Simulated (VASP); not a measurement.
A run of VASP 6.6.1 is set up as follows.

POSCAR

```
HgS
1.0
    3.8423700000      0.0000000000      0.0000000000
   -1.9211800000      3.3275900000      0.0000000000
    0.0000000000      0.0000000000      3.4917800000
Hg S
1 1
Direct
    0.0000000000      0.0000000000      0.0000000000
    0.3333300000      0.6666700000      0.5000000000
```

INCAR.step1

```
SYSTEM = HgS
ALGO = Normal
EDIFF = 1E-7
ENCUT = 520
GGA = PS
ISIF = 2
ISMEAR = -1
LASPH = .TRUE.
LCHARG = .TRUE.
LREAL = .FALSE.
LWAVE = .FALSE.
NBANDS = 16
NELM = 80
PREC = Accurate
SIGMA = 0.05
```

Contents of KPOINTS.step1:

```
k-points
0
G
  8 8 8
  0 0 0
```

INCAR.step2

```
SYSTEM = HgS
ALGO = Normal
EDIFF = 1E-7
ENCUT = 520
GGA = PS
ICHARG = 11
ISIF = 2
ISMEAR = 0
LASPH = .TRUE.
LCHARG = .FALSE.
LREAL = .FALSE.
LWAVE = .FALSE.
NBANDS = 16
NELM = 80
PREC = Accurate
SIGMA = 0.05
```

Contents of KPOINTS.step2:

```
path GMKGALHA,LM,KH
20
line-mode
reciprocal
 0.0000000000  0.0000000000  0.0000000000  G
 0.5000000000  0.0000000000  0.0000000000  M

 0.5000000000  0.0000000000  0.0000000000  M
 0.3333333333  0.3333333333  0.0000000000  K

 0.3333333333  0.3333333333  0.0000000000  K
 0.0000000000  0.0000000000  0.0000000000  G

 0.0000000000  0.0000000000  0.0000000000  G
 0.0000000000  0.0000000000  0.5000000000  A

 0.0000000000  0.0000000000  0.5000000000  A
 0.5000000000  0.0000000000  0.5000000000  L

 0.5000000000  0.0000000000  0.5000000000  L
 0.3333333333  0.3333333333  0.5000000000  H

 0.3333333333  0.3333333333  0.5000000000  H
 0.0000000000  0.0000000000  0.5000000000  A

 0.5000000000  0.0000000000  0.5000000000  L
 0.5000000000  0.0000000000  0.0000000000  M

 0.3333333333  0.3333333333  0.0000000000  K
 0.3333333333  0.3333333333  0.5000000000  H
```

Potentials or basis: VASP PAW PBE potentials, release 64 (Hg, S).

Launch:

```console
$ cat potpaw_PBE.64/Hg/POTCAR potpaw_PBE.64/S/POTCAR > POTCAR
$ cp INCAR.step1 INCAR
$ cp KPOINTS.step1 KPOINTS
$ mpirun -np 1 vasp_std > vasp.out
$ cp INCAR.step2 INCAR
$ cp KPOINTS.step2 KPOINTS
$ mpirun -np 1 vasp_std > vasp.out
```

(1) Estimate the band gap along the path.

Results:

(1) none (metal or under the smearing width).

Caveat: spin-orbit coupling is left out, which moves the levels of the heavy elements.

Run time: the PBEsol band structure behind this (2 atoms in its input) needed 2 min on one MPI rank of Intel Xeon Platinum 8488C (Sapphire Rapids). The host was shared with other jobs.
